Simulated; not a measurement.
An input:

```yaml
crystal:
  lattice:
    - [0.0, 1.90663166, 1.90663166]
    - [1.90663166, 0.0, 1.90663166]
    - [1.90663166, 1.90663166, 0.0]
  atoms:
    - { symbol: P, position: [0.0, 0.0, 0.0] }
hamiltonian:
  xc: lda
  pseudopotentials:
    kind: paw
    paw:
      P: "pseudopotentials/P.paw"
basis:
  ecutwfc: 420
  fft_grid_basis: typed
kpoints:
  mp_grid: { grid: [23, 23, 23], shift: [0, 0, 0] }
magnetization:
  spin_polarized: false
scf:
  occupations: { method: fermi_dirac, width: 0.1 }
```

and its output:

```
Warning: the record states the generating functional pbe (its physics header spells it `PBE`), which answers neither for hamiltonian.xc's functional nor for the lda family's — results may be inconsistent (PPs are generated against a specific XC)
Engine: dft, aarch64-unknown-linux-gnu
Pseudopotentials: kind: paw
Pseudopotential: P, paw, valence charge 5, recommended cutoff 420 eV (normal) 
Functional definition: SPW92
  exchange = slater_x
  correlation = pw_c
Crystal: 1 atoms, lattice volume = 13.862 Å³
Basis set: ecut = 420 eV, 283 PW (Γ)
Bands: 7, of which v1, the nominal top of the filled ones, is band 3 counted from 1 (2 counted from 0)
Symmetry: 48 space group operations
Space group: Fm-3m (ITA 225), of the structure as read, at distance tolerance 2.4e-5 Å
k-points: 364 of 12167
Non-local potential: P, projectors of the file, l = 0: 2, l = 1: 2, l = 2: 2
PAW form: soft (Blöchl's): semilocal exchange-correlation on the pseudo side does not see the compensation charge
PAW frozen core: P, regenerated for the run's functional, and the local potential with it (the file was generated under x = pbe(κ = 0.804, μ = 0.2195149727645171), c = pbe(β = 0.06672455060314922))
PAW one-centre angular grid: P, 110 points (default); XC on 64 Gauss nodes
Initial density: superposition of atomic densities (neutral atoms: chi_scale 0, normalization atom), corrected by the library's trained network
Initial wavefunctions: pseudopotential atomic-orbital guess
Functional: x = slater, c = lda
SCF iter   1: F=—  HF=-725.256192 eV  |F-HF|=—  |Δ(HF+E_count)|=         —  Δρ=4.99e-3  dr2=2.13e-3  ethr=1.77e-3  ⟨swp⟩=6.1  Hψ=24359  notcnv=0
SCF iter   2: F=—  HF=-725.255439 eV  |F-HF|=—  |Δ(HF+E_count)|=   7.53e-4  Δρ=1.98e-3  dr2=2.75e-4  ethr=4.25e-5  ⟨swp⟩=1.2  Hψ=5543  notcnv=0
SCF iter   3: F=—  HF=-725.255380 eV  |F-HF|=—  |Δ(HF+E_count)|=   5.88e-5  Δρ=3.06e-4  dr2=5.23e-6  ethr=5.50e-6  ⟨swp⟩=2.0  Hψ=3313  notcnv=0
SCF iter   4: F=—  HF=-725.255381 eV  |F-HF|=—  |Δ(HF+E_count)|=   1.43e-6  Δρ=2.28e-5  dr2=6.10e-8  ethr=1.05e-7  ⟨swp⟩=1.2  Hψ=2509  notcnv=0
iter 5 did not close the SCF: its close was put off for the readings that it lacked (scf_convergence_deferred on its scf_iter line)
SCF iter   5: F=-725.255381 eV  HF=-725.255381 eV  |F-HF|=1.24e-11  |Δ(HF+E_count)|=   2.32e-8  Δρ=8.18e-7  dr2=2.90e-11  ethr=1.22e-9  ⟨swp⟩=2.4  Hψ=3323  notcnv=0
SCF iter   6: F=-725.255381 eV  HF=-725.255381 eV  |F-HF|=2.16e-12  |Δ(HF+E_count)|=  3.80e-11  Δρ=1.59e-7  dr2=3.09e-12  ethr=1.00e-12  ⟨swp⟩=1.0  Hψ=6828  notcnv=0
SCF 1 converged in 6 iterations: F = -725.255381 eV  dr2 = 3.09e-12
SCF converged after 6 iterations
Free energy (F): -725.255381 eV
Harris-Foulkes:  -725.255381 eV  (|F-HF|=2.16e-12)
Internal energy: -725.240102 eV  (E = F + TS)
E sigma→0 (E₀):  -725.247742 eV
Entropy (-TS):   -0.015279 eV (-15.279 meV/atom)
Fermi energy:    11.730476 eV
--- Per-component energies (eV) ---
  E_band       = 25.568191
  E_kinetic    = 70.828842
  E_local      = -15.952129  (includes V_loc(G=0)·N_el)
  E_nonlocal   = 34.929169
  E_hartree    = 2.691037
  E_xc         = -61.544163
  E_vxc        = -61.407790  (∫ρ·V_xc dr)
  E_paw        = -539.893254  (= ΣΔE_a)
  E_vpaw       = -8.211973  (= ΣTr[D̂ρ^β])
  E_aug_tail   = 0.000004  (compensation charges beyond the density's cutoff)
  E_ewald      = -216.416960
  E_core_change = 0.117351  (= ΣΔE_core)
  E_smearing   = -0.015279  (= −TS)
  E_closure    = 0.000000  (closes the sum)
  Σ components = -725.255381   (vs F -725.255381, Δ=0.00e0)
```

Time and hardware: the run behind this took 1.4 s of wall time on 2 threads (processor not recorded). The program was a development build.
